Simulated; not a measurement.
**Notes on CaCd**

```
Ca Cd
1.0
     3.72581    0.00000    0.00000
     0.00000    3.72581    0.00000
     0.00000    0.00000    3.72581
Ca Cd
1 1
Direct
  0.50000 0.50000 0.50000
  0.00000 0.00000 0.00000
```

Single point with r2SCAN, no spin polarisation. Cutoff 500 eV, PAW datasets, 9×9×9 Γ-centred k mesh, gaussian filling (width 0.0575 eV).

Problem. Give the Bader charges.

Solution. Bader charges in e: Ca +1.29, Cd -1.29. In the mean Ca gives up most and Cd takes most.

Problem. Is the cell too large or too small?

Solution. The pressure is 3.0 GPa (compression positive), so with the atoms held at these fractions the cell would first expand.

Problem. Is there a gap?

Solution. It is a metal, with about 1.1 states/eV a cell as the mean within 0.25 eV of the Fermi level.

Problem. Are the atoms at rest?

Solution. The forces vanish by the symmetry of the sites.

Problem. Describe some of the short contacts.

Solution. Ca–Cd at 3.23 Å: least valence density 0.10 e/Å³ and ELF 0.10 there. Ca–Ca at 3.73 Å: least valence density 0.05 e/Å³ and ELF 0.10 there. Cd–Cd at 3.73 Å: least valence density 0.11 e/Å³ and ELF 0.45 there. Both are smooth PAW fields, read partly inside the augmentation spheres.

Origin: a known structure type with other elements, at an estimated volume, so it need not be a known compound.

Run time: the run behind this (2 atoms in its input) took 15 s of wall time on one thread (processor not recorded). The program was a development build.
